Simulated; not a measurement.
Input and command of a calculation (plane waves; scalar-relativistic PAW potentials unless the input names others):

```yaml
crystal:
  lattice:
    - [2.9323253247, 0.0, 0.0]
    - [0.0, 2.9323253247, 0.0]
    - [0.0, 0.0, 5.0042164673]
  atoms:
    - { symbol: Ba, position: [0.0, 0.0, 0.0] }
    - { symbol: C, position: [0.0, 0.5, 0.5] }
    - { symbol: C, position: [0.5, 0.0, 0.5] }
basis:
  ecutwfc: 420
kpoints:
  mp_grid: { grid: [16, 16, 10] }
hamiltonian:
  xc: pbe
scf:
  occupations: { method: gaussian, width: 0.1 }
  convergence: { dr2_threshold: 1.0e-16 }
  max_iter: 80
output:
  forces: true
  eigenvalues: true
  stress: true
relax:
  adjacent_minimum: "off"
  f_tol: 0.01
  max_steps: 80
  cell: { stress_tol: 0.05 }
```

```bash
dft run input.yaml --threads 1 --pin off --max-ram 2560MiB --backend cpu --events-out ev --progress --plain --runs-dir out
```

Abridged log:
```
The last accepted step is kept in <dir> (removed where the run ends without a failure and the disk answers)
Pseudopotentials: kind: paw
Pseudopotential: Ba, paw, valence charge 10, recommended cutoff 420 eV (normal)
Pseudopotential: C, paw, valence charge 4, recommended cutoff 420 eV (normal)
Functional definition: PBE
Crystal: 3 atoms, lattice volume = 43.029 Å³
Basis set: ecut = 420 eV, 829 PW (Γ), exchange–correlation on 40×40×72 points (8 copies of the dense FFT grid, shifted against one another)
Bands: 13, of which v1, the nominal top of the filled ones, is band 9 counted from 1 (8 counted from 0)
Symmetry: 16 space group operations
Space group: P4/mmm (ITA 123), of the structure as read, at distance tolerance 3.5e-5 Å
k-points: 270 of 2560
Initial density: superposition of atomic densities (neutral atoms: chi_scale 0, normalization atom), corrected by the library's trained network
Initial wavefunctions: pseudopotential atomic-orbital guess
Functional: x = pbe(κ = 0.804, μ = 0.21951497), c = pbe(β = 0.06672455)
SCF iter   1: F=—  HF=-6444.194632 eV  |F-HF|=—  |Δ(HF+E_count)|=         —  Δρ=1.14e-2  dr2=1.85e-1  ethr=1.77e-3  ⟨swp⟩=8.5  Hψ=28204  notcnv=0
SCF iter   2: F=—  HF=-6444.177862 eV  |F-HF|=—  |Δ(HF+E_count)|=   1.68e-2  Δρ=7.57e-3  dr2=8.40e-2  ethr=1.03e-3  ⟨swp⟩=1.5  Hψ=5831  notcnv=0  defer=11
SCF iter   3: F=—  HF=-6444.165243 eV  |F-HF|=—  |Δ(HF+E_count)|=   1.26e-2  Δρ=1.18e-3  dr2=8.66e-4  ethr=4.67e-4  ⟨swp⟩=2.3  Hψ=5016  notcnv=0  defer=13
SCF iter   4: F=—  HF=-6444.165079 eV  |F-HF|=—  |Δ(HF+E_count)|=   1.64e-4  Δρ=1.78e-4  dr2=1.46e-5  ethr=4.81e-6  ⟨swp⟩=2.4  Hψ=6333  notcnv=0  defer=15
SCF iter   5: F=—  HF=-6444.165064 eV  |F-HF|=—  |Δ(HF+E_count)|=   1.54e-5  Δρ=7.94e-5  dr2=6.40e-6  ethr=8.09e-8  ⟨swp⟩=2.0  Hψ=5829  notcnv=0  defer=15
SCF iter   6: F=—  HF=-6444.165063 eV  |F-HF|=—  |Δ(HF+E_count)|=   9.00e-7  Δρ=4.89e-6  dr2=7.88e-9  ethr=3.56e-8  ⟨swp⟩=1.7  Hψ=3990  notcnv=0  defer=15
SCF iter   7: F=—  HF=-6444.165064 eV  |F-HF|=—  |Δ(HF+E_count)|=   9.43e-7  Δρ=1.23e-6  dr2=4.53e-10  ethr=4.38e-11  ⟨swp⟩=2.0  Hψ=5933  notcnv=0  defer=48
SCF iter   8: F=—  HF=-6444.165064 eV  |F-HF|=—  |Δ(HF+E_count)|=  2.55e-11  Δρ=2.57e-7  dr2=5.35e-11  ethr=2.51e-12  ⟨swp⟩=2.0  Hψ=5801  notcnv=0  defer=48
   ...
SCF iter   3: F=—  HF=-6444.165441 eV  |F-HF|=—  |Δ(HF+E_count)|=   4.38e-9  Δρ=4.41e-6  dr2=1.62e-9  ethr=9.76e-11  ⟨swp⟩=1.3  Hψ=3611  notcnv=0
SCF iter   4: F=—  HF=-6444.165441 eV  |F-HF|=—  |Δ(HF+E_count)|=   7.85e-9  Δρ=6.11e-7  dr2=4.28e-11  ethr=8.98e-12  ⟨swp⟩=2.0  Hψ=5946  notcnv=0
SCF iter   5: F=—  HF=-6444.165441 eV  |F-HF|=—  |Δ(HF+E_count)|=  1.09e-10  Δρ=2.28e-7  dr2=3.38e-11  ethr=2.38e-13 (applied; sched 1.00e-12)  ⟨swp⟩=2.0  Hψ=5959  notcnv=0
SCF iter   6: F=—  HF=-6444.165441 eV  |F-HF|=—  |Δ(HF+E_count)|=  6.37e-12  Δρ=1.09e-7  dr2=5.61e-12  ethr=1.88e-13 (applied; sched 1.00e-12)  ⟨swp⟩=1.0  Hψ=3510  notcnv=0
SCF iter   7: F=—  HF=-6444.165441 eV  |F-HF|=—  |Δ(HF+E_count)|=  2.73e-12  Δρ=3.15e-8  dr2=4.70e-13  ethr=3.12e-14 (applied; sched 1.00e-12)  ⟨swp⟩=2.0  Hψ=5082  notcnv=0
SCF iter   8: F=—  HF=-6444.165441 eV  |F-HF|=—  |Δ(HF+E_count)|=  3.64e-12  Δρ=1.29e-8  dr2=8.35e-14  ethr=2.61e-15 (applied; sched 1.00e-12)  ⟨swp⟩=1.4  Hψ=4433  notcnv=0
SCF iter   9: F=—  HF=-6444.165441 eV  |F-HF|=—  |Δ(HF+E_count)|=  1.82e-12  Δρ=2.98e-9  dr2=4.41e-15  ethr=4.64e-16 (applied; sched 1.00e-12)  ⟨swp⟩=2.2  Hψ=5158  notcnv=0
SCF iter  10: F=-6444.165441 eV  HF=-6444.165441 eV  |F-HF|=9.09e-13  |Δ(HF+E_count)|=  9.09e-13  Δρ=3.30e-11  dr2=5.48e-19  ethr=1.00e-12  ⟨swp⟩=2.0  Hψ=11308  notcnv=0
SCF 4 converged in 10 iterations: F = -6444.165441 eV  dr2 = 5.48e-19
SCF converged after 10 iterations
Free energy (F): -6444.165441 eV
Harris-Foulkes:  -6444.165441 eV  (|F-HF|=9.09e-13)
Internal energy: -6444.155349 eV  (E = F + TS)
E sigma→0 (E₀):  -6444.160395 eV
Entropy (-TS):   -0.010092 eV (-3.364 meV/atom)
Fermi energy:    12.219990 eV
--- Forces (eV/Å), atoms counted from 1 ---
  atom   1  Ba     0.00000000     0.00000000     0.00000000
  atom   2  C      0.00000000     0.00000000     0.00000000
  atom   3  C      0.00000000     0.00000000     0.00000000
--- Stress (GPa, compression-positive) ---
        0.011898       0.000000       0.000000
        0.000000       0.011898       0.000000
        0.000000       0.000000      -0.033509
  P = ⅓ Tr σ = -0.0032 GPa (-0.032 kbar)
--- Relaxed structure (3 steps of the walk, 2 accepted, 1 SCFs on fresh bases) ---
  F+E_penalty+E_count = -6444.16544072 eV   max|allowed force component| = 2.301e-31 eV/Å   (the final SCF, on the basis selected at the relaxed cell)
  cell:  # Å, volume = 43.0891 Å³
    - [2.93857362, 0.0, 0.0]
    - [0.0, 2.93857362, 0.0]
    - [0.0, 0.0, 4.98992405]
  atoms:
    - { symbol: Ba, position: [0.0, 0.0, 0.0] }
    - { symbol: C, position: [0.0, 0.5, 0.5] }
    - { symbol: C, position: [0.5, 0.0, 0.5] }
```

One setting here is needlessly strict: a threshold far tighter than needed (scf.convergence.dr2_threshold: not typed → 1e-16). It leaves the result as it was and can only cost iterations: the run converged in 40 SCF iterations over all its steps (reference: 25) with an energy at zero smearing within 0.01 meV/atom of the reference's, a relaxed volume of 14.36 Å³/atom, pressure 0.00 GPa, largest force 0.000 eV/Å, no gap on the mesh. A reference run from the same start on usual settings converged, and the end of its own relaxation has a relaxed volume of 14.36 Å³/atom, pressure 0.00 GPa, largest force 0.000 eV/Å, no gap on the mesh.

It took 52 s on 1 thread of Arm Neoverse V1 (shared host), peak memory 0.43 GiB.